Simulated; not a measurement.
**Two self-consistent states of VO, rocksalt type**

Aim: solve VO, rocksalt type (a known structure type filled with other elements, at an estimated volume) from each of its saved states, at one geometry and mesh, and see which is lowest and how they differ.

Method: DFT, PBE, plane waves, PAW.

## (1) The system as given

It takes space group Fm-3m (No. 225, cubic). The conventional cell has a = 4.441 Å, b = 4.441 Å, c = 4.441 Å, α = 90.00°, β = 90.00°, γ = 90.00°. V (site symmetry m-3m) is surrounded by 6 O at 2.22 Å. O (site symmetry m-3m) has 6 V at 2.22 Å as nearest neighbours.

Symmetry-reduced, conventional setting; the input below types the cell that was run:

```cif
data_structure
_symmetry_space_group_name_H-M 'Fm-3m'
_symmetry_Int_Tables_number 225
_cell_length_a 4.4411
_cell_length_b 4.4411
_cell_length_c 4.4411
_cell_angle_alpha 90.000
_cell_angle_beta 90.000
_cell_angle_gamma 90.000
_cell_volume 87.59
loop_
_atom_site_label
_atom_site_type_symbol
_atom_site_symmetry_multiplicity
_atom_site_Wyckoff_symbol
_atom_site_fract_x
_atom_site_fract_y
_atom_site_fract_z
_atom_site_occupancy
V1 V 4 a 0.00000 0.00000 0.00000 1
O1 O 4 b 0.00000 0.50000 0.00000 1
```

The states: A, V1 up, V2 down (collinear spin); B, V1 up, V2 up (collinear spin). Each run reads its own saved solution as saved_state.

## (2) State A: the run

Input file input.yaml:

```yaml
crystal:
  lattice:
    - [2.2205252, 2.2205252, 0.0]
    - [-2.2205252, 2.2205252, 0.0]
    - [0.0, 0.0, 4.4410504]
  atoms:
    - { symbol: V, position: [0.0, 0.0, 0.0], spin: 3.0 }
    - { symbol: V, position: [0.5, 0.5, 0.5], spin: -3.0 }
    - { symbol: O, position: [0.0, 0.0, 0.5] }
    - { symbol: O, position: [0.5, 0.5, 0.0] }
kpoints:
  mp_grid: { grid: [8, 8, 5], shift: [0, 0, 0] }
  band_path:
    path:
      - [0.0, 0.0, 0.0]
      - [0.5, 0.5, 0.0]
      - [0.625, 0.375, 0.25]
      - [0.75, 0.0, 0.0]
      - [0.0, 0.0, 0.0]
      - [0.5, 0.0, 0.5]
      - [0.75, 0.25, 0.0]
      - [0.5, 0.5, 0.0]
    npoints: 8
magnetization:
  spin_polarized: true
scf:
  occupations: { method: fermi_dirac, width: 0.0839 }
  lower_state_search: "off"
  max_iter: 200
hamiltonian:
  pseudopotentials: { kind: paw }
  xc: pbe
basis:
  ecutwfc: 420
  fft_grid_basis: typed
output:
  forces: true
  stress: true
  eigenvalues: true
  bader: true
  populations: true
  elf: true
  write_potential: true
  volumetric_format: npy
  dos:
    e_range: [-12, 8]
    de: 0.05
    projected: { site_lists: { O: [O], V: [V] } }
checkpoint:
  read: saved_state
```

Standard output:

```text
Warning: checkpoint.read: basis.xc_grid differs: saved 1, current 2 (points along each axis for each point of the dense box; where the key is left out runs that use forces, runs that use the stress, dielectric runs by a finite field, finite-displacement phonons, runs of phonons.displacement_patterns under a GGA or a meta-GGA, phonons by method: dfpt, dielectric runs by the response, runs on support functions, runs on PAW files under a meta-GGA or a hybrid on one, runs at kind: all_electron or under a hybrid on a GGA, runs under a text's formulas of a gradient, and runs on PAW files that evaluate rPW86 or Becke's exchange or LYP's correlation can take a finer level, which can go by the root key accuracy; a number is taken as typed: the saved number, typed, holds this deck to the state's level, where the deck is accepted there); the SCF iterates at this deck's level from the saved density; a trajectory continued from that state goes on on another energy surface; basis.xc_grid: 1, typed and accepted, keeps it on the saved one
Warning: RAYON_NUM_THREADS=1 ignored (pool sized by the plan → 1); use --threads N
Engine: dft, aarch64-unknown-linux-gnu
Pseudopotentials: kind: paw
Pseudopotential: V, paw, valence charge 13, recommended cutoff 420 eV (normal), V.paw
Pseudopotential: O, paw, valence charge 6, recommended cutoff 420 eV (normal), O.paw
Functional definition: PBE
  parameter kappa = 0.804
  parameter beta = 0.06672455060314922
  exchange = pbe_x(kappa = kappa, mu = beta*pi^2/3)
  correlation = pbe_c(beta = beta)
Crystal: 4 atoms, lattice volume = 43.795 Å³
Basis set: ecut = 420 eV, 855 PW (Γ), exchange–correlation on 48×48×60 points (8 copies of the dense FFT grid, shifted against one another)
Bands: 27, of which v1, the nominal top of the filled ones, is band 19 counted from 1 (18 counted from 0)
Symmetry: 16 space group operations
Space group: P4/mmm (ITA 123), of the structure as read, at distance tolerance 3.5e-5 Å
Magnetic group: BNS 123.350 (UNI 1010), of the structure as read, at distance tolerance 3.5e-5 Å
k-points: 45 of 320
Non-local potential: V, projectors of the file, l = 0: 3, l = 1: 2, l = 2: 3, l = 3: 1
Non-local potential: O, projectors of the file, l = 0: 2, l = 1: 2, l = 2: 1
PAW form: soft (Blöchl's): semilocal exchange-correlation on the pseudo side does not see the compensation charge
PAW one-centre angular grid: V, 590 points (default); XC on 64 Gauss nodes
PAW one-centre angular grid: O, 110 points (default); XC on 64 Gauss nodes
Initial density: read from a saved state, or passed on in memory by an earlier SCF of this step, an earlier step, the calling program or the single point that the run made first
Starting moments: Σ|m| = 6 μB on 2 of 4 sites; this step starts from the density that it was given
Initial wavefunctions: pseudopotential atomic-orbital guess
Functional: x = pbe(κ = 0.804, μ = 0.2195149727645171), c = pbe(β = 0.06672455060314922)
the translation (0.5, 0.5, 0.5) carries every atom to within crystal.symmetry.tolerance of an atom of its element with the starting moment reversed, but both spin channels are solved: the run starts from a saved state that isn't shown to keep it, or this solve from the single point that its walk made first
iter 1 solved again at ethr=6.02e-6 eV; its pass at ethr=3.10e-3 eV (dr2=2.29e-3 eV) is discarded
SCF iter   1: F=—  HF=-6960.689171 eV  |F-HF|=—  |Δ(HF+E_count)|=         —  Δρ=7.48e-3 (↑7.48e-3 ↓7.48e-3)  dr2=2.27e-3  dr2_m=1.50e-2  M=-0.000 μB ∫|m|=5.181 μB  β_m=0.30  ethr=6.02e-6  ⟨swp⟩=1.6  Hψ=11561  notcnv=0
preconditioner: auto → Kerker (q_TF=auto, 2.665 Å⁻¹)  [metal: Δε(μ)=0.031 eV  Ē_g=9.615 eV  σ=0.084 eV  W_gap=0.09  n_scr=14 (ndim 8)  ℏωp=26.3 eV  f_vac=0.000  D(μ)=1.60/eV (n_scr^D=14)]
spin=Collinear: Kerker preconditioning applied to the charge; magnetization (m = ρ↑ − ρ↓) channel mixes plain (no charge-response kernel on spin).
SCF iter   2: F=—  HF=-6960.773392 eV  |F-HF|=—  |Δ(HF+E_count)|=   8.42e-2  Δρ=5.29e-3 (↑5.29e-3 ↓5.29e-3)  dr2=1.14e-3  dr2_m=7.43e-3  M=0.000 μB ∫|m|=5.176 μB  β_m=0.30  ethr=5.98e-6  ⟨swp⟩=2.0  Hψ=4014  notcnv=0
SCF iter   3: F=—  HF=-6960.825598 eV  |F-HF|=—  |Δ(HF+E_count)|=   5.22e-2  Δρ=2.98e-3 (↑2.98e-3 ↓2.98e-3)  dr2=3.61e-5  dr2_m=3.49e-3  M=-0.000 μB ∫|m|=5.170 μB  β_m=0.30  ethr=3.01e-6  ⟨swp⟩=2.0  Hψ=4482  notcnv=0
SCF iter   4: F=—  HF=-6960.844350 eV  |F-HF|=—  |Δ(HF+E_count)|=   1.88e-2  Δρ=2.07e-3 (↑2.07e-3 ↓2.07e-3)  dr2=9.05e-6  dr2_m=1.71e-3  M=0.000 μB ∫|m|=5.167 μB  β_m=0.30  ethr=9.51e-8  ⟨swp⟩=2.0  Hψ=4252  notcnv=0
SCF iter   5: F=—  HF=-6960.853622 eV  |F-HF|=—  |Δ(HF+E_count)|=   9.27e-3  Δρ=1.46e-3 (↑1.46e-3 ↓1.46e-3)  dr2=1.96e-6  dr2_m=8.50e-4  M=-0.000 μB ∫|m|=5.166 μB  β_m=0.30  ethr=2.38e-8  ⟨swp⟩=2.0  Hψ=4252  notcnv=0
SCF iter   6: F=—  HF=-6960.858296 eV  |F-HF|=—  |Δ(HF+E_count)|=   4.67e-3  Δρ=1.03e-3 (↑1.03e-3 ↓1.03e-3)  dr2=3.20e-7  dr2_m=4.25e-4  M=0.000 μB ∫|m|=5.164 μB  β_m=0.30  ethr=5.16e-9  ⟨swp⟩=2.0  Hψ=4252  notcnv=0
SCF iter   7: F=—  HF=-6960.860648 eV  |F-HF|=—  |Δ(HF+E_count)|=   2.35e-3  Δρ=7.29e-4 (↑7.29e-4 ↓7.29e-4)  dr2=3.67e-7  dr2_m=2.13e-4  M=-0.000 μB ∫|m|=5.163 μB  β_m=0.30  ethr=8.41e-10  ⟨swp⟩=3.3  Hψ=4789  notcnv=0
SCF iter   8: F=—  HF=-6960.861833 eV  |F-HF|=—  |Δ(HF+E_count)|=   1.19e-3  Δρ=5.17e-4 (↑5.16e-4 ↓5.17e-4)  dr2=8.65e-8  dr2_m=1.07e-4  M=0.000 μB ∫|m|=5.162 μB  β_m=0.30  ethr=8.41e-10  ⟨swp⟩=2.0  Hψ=4252  notcnv=0
SCF iter   9: F=—  HF=-6960.862428 eV  |F-HF|=—  |Δ(HF+E_count)|=   5.95e-4  Δρ=3.68e-4 (↑3.68e-4 ↓3.68e-4)  dr2=2.15e-8  dr2_m=5.44e-5  M=-0.000 μB ∫|m|=5.161 μB  β_m=0.30  ethr=2.28e-10  ⟨swp⟩=3.2  Hψ=4767  notcnv=0
Mixer restart at iter 9: flushing history
spin-set hold released at iteration 9 (site moments contracting): the magnetisation degrees of freedom join the quasi-Newton model from the next iteration; the mixer history was flushed
SCF iter  10: F=—  HF=-6960.864906 eV  |F-HF|=—  |Δ(HF+E_count)|=   2.48e-3  Δρ=2.68e-4 (↑2.68e-4 ↓2.68e-4)  dr2=7.55e-7  dr2_m=2.83e-5  M=0.000 μB ∫|m|=5.161 μB  β_m=0.65  ethr=5.65e-11  ⟨swp⟩=3.3  Hψ=6072  notcnv=0
SCF iter  11: F=—  HF=-6960.865212 eV  |F-HF|=—  |Δ(HF+E_count)|=   3.05e-4  Δρ=6.20e-5 (↑6.20e-5 ↓4.66e-5)  dr2=1.01e-6  dr2_m=7.94e-7  M=-0.000 μB ∫|m|=5.159 μB  β_m=0.62  ethr=5.65e-11  ⟨swp⟩=3.0  Hψ=5747  notcnv=0
SCF iter  12: F=—  HF=-6960.865214 eV  |F-HF|=—  |Δ(HF+E_count)|=   2.21e-6  Δρ=4.92e-5 (↑2.82e-5 ↓4.92e-5)  dr2=1.07e-6  dr2_m=3.64e-7  M=0.000 μB ∫|m|=5.158 μB  β_m=0.78  ethr=5.65e-11  ⟨swp⟩=2.7  Hψ=4404  notcnv=0
SCF iter  13: F=—  HF=-6960.865214 eV  |F-HF|=—  |Δ(HF+E_count)|=   3.92e-7  Δρ=4.88e-5 (↑4.88e-5 ↓2.57e-5)  dr2=1.93e-6  dr2_m=2.59e-7  M=-0.000 μB ∫|m|=5.158 μB  β_m=0.78  ethr=5.65e-11  ⟨swp⟩=2.3  Hψ=4295  notcnv=0
SCF iter  14: F=—  HF=-6960.865214 eV  |F-HF|=—  |Δ(HF+E_count)|=   7.87e-8  Δρ=1.12e-5 (↑8.43e-6 ↓1.12e-5)  dr2=1.13e-7  dr2_m=8.46e-9  M=0.000 μB ∫|m|=5.158 μB  β_m=0.68  ethr=5.65e-11  ⟨swp⟩=2.2  Hψ=4273  notcnv=0
SCF iter  15: F=-6960.865214 eV  HF=-6960.865214 eV  |F-HF|=3.97e-9  |Δ(HF+E_count)|=   1.65e-8  Δρ=4.10e-6 (↑4.08e-6 ↓4.10e-6)  dr2=6.72e-9  dr2_m=2.94e-9  M=-0.000 μB ∫|m|=5.157 μB  ethr=5.65e-11  ⟨swp⟩=6.3  Hψ=10451  notcnv=0
SCF 1 converged in 15 iterations: F = -6960.865214 eV  dr2 = 6.72e-9
NSCF: frozen V_eff on 57 k-points
the translation (0.5, 0.5, 0.5) carries every atom to within crystal.symmetry.tolerance of an atom of its element with the starting moment reversed, but both spin channels are solved: the SCF whose density it solves on was not solved under it
SCF converged after 15 iterations
Magnetization: -0.0000 μB (19.0000 up, 19.0000 down)
Absolute magnetization: 5.1651 μB (∫|ρ↑−ρ↓|, with the PAW one-centre terms)
Spin contamination: 2.3871 ħ² per cell (⟨S²⟩ above its minimum at these occupations)
Per-site moments (μB) at R_I (Å): [(2.043987323288855, 0.915966645), (-2.043987717579982, 0.915966645), (-0.02098689797189053, 0.915966645), (0.02098691416454102, 0.915966645)]
Free energy (F): -6960.865214 eV
Harris-Foulkes:  -6960.865214 eV  (|F-HF|=3.97e-9)
Internal energy: -6960.826432 eV  (E = F + TS)
E sigma→0 (E₀):  -6960.845823 eV
Entropy (-TS):   -0.038782 eV (-9.696 meV/atom)
Fermi energy:    14.542197 eV
--- Per-component energies (eV) ---
  E_band       = -329.916019
  E_kinetic    = 1016.449959
  E_local      = -2511.279391  (includes V_loc(G=0)·N_el)
  E_nonlocal   = 16.530130
  E_hartree    = 1069.570377
  E_xc         = -404.508993
  E_vxc        = -513.669022  (∫ρ·V_xc dr)
  E_paw        = -2548.874349  (= ΣΔE_a)
  E_vpaw       = -477.092882  (= ΣTr[D̂ρ^β])
  E_aug_tail   = 0.005479  (compensation charges beyond the density's cutoff)
  E_ewald      = -3598.719644
  E_smearing   = -0.038782  (= −TS)
  E_closure    = -0.000000  (closes the sum)
  Σ components = -6960.865214   (vs F -6960.865214, Δ=0.00e0)
--- Forces (eV/Å), atoms counted from 1 ---
  atom   1  V     -0.00000000    -0.00000000     0.00000000
  atom   2  V      0.00000000     0.00000000     0.00000000
  atom   3  O     -0.00000000     0.00000000     0.00000000
  atom   4  O     -0.00000000     0.00000000     0.00000000
  max |Σ_I F_I| component: 4.10e-29 eV/Å
--- Stress (GPa, compression-positive) ---
      -13.647828      -0.000000       0.000000
        0.000000     -13.647828       0.000000
        0.000000       0.000000     -17.423507
  P = ⅓ Tr σ = -14.9064 GPa (-149.064 kbar)
--- Band table (eV; the first three rows and the last of 90) ---
  k-point 0 ↑: bands = ["-51.0359", "-48.7269", "-24.9350", "-24.8833", "-24.8833", "-22.6413", "-22.5989", "-22.5989", "-6.4721", "-5.7284", "7.2597", "9.0825", "9.0825", "9.9102", "9.9102", "9.9218", "11.5296", "13.2939", "13.2939", "14.4762", "14.5039", "14.5299", "14.7207", "15.8988", "16.0871", "16.7020", "16.7020"]
  k-point 1 ↑: bands = ["-51.0358", "-48.7270", "-24.9360", "-24.8830", "-24.8830", "-22.6464", "-22.5992", "-22.5992", "-6.3597", "-5.7503", "7.1530", "9.0583", "9.1002", "9.1002", "9.7374", "9.7374", "11.6061", "13.5651", "13.5651", "14.3702", "14.5072", "14.6835", "15.7146", "15.8602", "16.2891", "16.7063", "16.7063"]
  k-point 2 ↑: bands = ["-51.0357", "-48.7271", "-24.9375", "-24.8826", "-24.8826", "-22.6546", "-22.5995", "-22.5995", "-6.1020", "-5.8596", "7.1794", "7.8225", "9.1826", "9.1826", "9.4355", "9.4355", "11.7457", "13.9977", "13.9977", "14.1399", "14.5612", "14.8985", "15.7936", "16.0726", "16.6913", "16.6913", "17.9559"]
  k-point 44 ↓: bands = ["-51.0177", "-48.7079", "-24.9784", "-24.9784", "-24.9162", "-22.7017", "-22.7017", "-22.6321", "-5.6123", "-5.5895", "7.5891", "7.5891", "8.0584", "8.0584", "8.0983", "8.1441", "13.2403", "13.2403", "14.5958", "15.1516", "15.7918", "15.7918", "16.0978", "16.3599", "17.2583", "17.5053", "22.7420"]
--- Löwdin populations: 4 sites ---
  site symbol       q [e]    m [muB]
     0      V     12.0669     2.5786
     1      V     12.0669    -2.5786
     2      O      6.8465    -0.0138
     3      O      6.8465     0.0138
  spilling = 0.004554 (of n_electrons = 38.000000)
--- Bader charges: 4 sites ---
  site symbol  charge [e]  shift [e]    m [muB]
     0      V      1.4164     0.0027     2.3937
     1      V      1.4164     0.0027    -2.3937
     2      O     -1.4164     0.0027    -0.0724
     3      O     -1.4164     0.0027     0.0724
  estimated error of the sums over rays = 3.7e-4 e
```

It took 26 s on 1 thread of an Arm CPU, shared host; peak memory 0.37 GiB.

## (3) State A: levels and charges

Counts of states in windows (eV from the Fermi level; tetrahedra), total and projected:

```tsv
from	to	total	up	down	O p	V d
-8.0	-7.0	3.28	1.64	1.64	2.48	0.39
-7.0	-6.0	4.85	2.43	2.43	3.87	0.84
-6.0	-5.0	3.47	1.73	1.73	2.95	0.45
-5.0	-4.0	0.12	0.06	0.06	0.11	0.01
-4.0	-3.0	0.00	0.00	0.00	0.00	0.00
-3.0	-2.0	0.39	0.19	0.19	0.02	0.36
-2.0	-1.0	2.04	1.02	1.02	0.17	1.85
-1.0	0.0	3.54	1.77	1.77	0.28	3.23
0.0	1.0	2.29	1.15	1.15	0.09	2.01
```

The bands computed are complete only to about 2.1 eV above the Fermi level.

Gathered by element (positive charge: electrons given up): Löwdin charges also hold the electrons that the projection spills.

```tsv
element	atoms	Bader charge (e)	Bader volume (Å³)	Löwdin charge (e)	Bader moment, size (μB)
V	2	+1.42	10.2	+0.93	2.39
O	2	-1.42	11.7	-0.85	0.07
```

Löwdin charges rest on a small set of atomic orbitals that misses 0.5 % of the electrons, so they need not add up to the cell's charge and can differ from Bader's even in sign.

The main site moments: V1 up, V2 down.

(Continued in part 2 of 2.)
